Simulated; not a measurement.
**Reading a calculation: YP in the CsCl-type structure**

Level of theory: DFT, PBE, scalar-relativistic, no spin polarisation; plane waves to 420 eV with PAW datasets, Γ-centred 10×10×10 mesh, 0.05 eV Gaussian smearing. The datasets are the program's generated set soft_2.

The start was a prototype's sites filled with these elements. The Crystallography Open Database lists the compound in space group Fm-3m (rock salt), so this is a trial structure.

The relaxed structure (symmetry read at 0.01 Å). Symmetry: Pm-3m, No. 221, cubic system. The conventional cell has a = 3.473 Å, b = 3.473 Å, c = 3.473 Å, α = 90.00°, β = 90.00°, γ = 90.00°. Around Y (site symmetry m-3m) lie 8 P at 3.01 Å. Around P (site symmetry m-3m) lie 8 Y at 3.01 Å. (Shells end 15 % past the nearest neighbour.)

Results at this level of theory:

* Volume: 20.95 Å³/atom
* Band gap: zero (metallic)
* Density of states at the Fermi level: 0.32 states/(eV·atom)
* Bader charges: Y 1.64; P -1.64 e
* Formation energy from the elements (0 K, uncorrected): -1.11 eV/atom
* Bulk modulus (Birch–Murnaghan): 86 GPa
* Pressure derivative B0′: 4.0

Should it be a metal or an insulator?

Formal charges Y³⁺, P³⁻ balance and leave closed shells on every ion, yet the run finds no gap: the anions' valence bands overlap the cations' empty bands by 0.4 eV on the mesh. A better functional would shrink the overlap, but with one this large it would likely leave a semimetal or metal.

How ionic is it?

Bader charges against formal ones: Y +1.64 (+3), P −1.64 (−3). The cations give up 55 % of the formal charge; Bader charges stay under formal ones because the anions' density reaches into the cations' basins, the more so the higher the formal charge and the softer the anion.

How stiff is it, in energy terms?

B0·V0 = 86.3 GPa × 20.94 Å³ = 11.27 eV/atom sets the scale: near the minimum ΔE ≈ ½ B0 V0 x², with x = V/V0 − 1, and a pressure of 0.9 GPa squeezes the volume by about 1 %. At the ends of the curve: x = −5.4 % predicts 16.7 meV/atom and the run gives 18.3; x = +10.1 % predicts 57.1 meV/atom and the run gives 48.7. The lopsidedness is anharmonic: atoms resist being pushed together more than being pulled apart.

A displaced or strained copy of the relaxed cell lay 4.0 meV/atom lower, so the structure isn't a true minimum at this level, unless the mesh, which matters in a metal, makes it so.

Run times: 9 of the runs behind this (PBE single point; inputs of 2 atoms) took 0.82 to 6.3 s of wall time each (median 0.85 s), on 2 threads of Arm Neoverse V2. Launch command: `dft run input.yaml --threads 2 --pin off --max-ram 2662MiB --backend cpu --events-out ev --progress --plain --runs-dir out`. The hosts were shared, and the program was a development build.
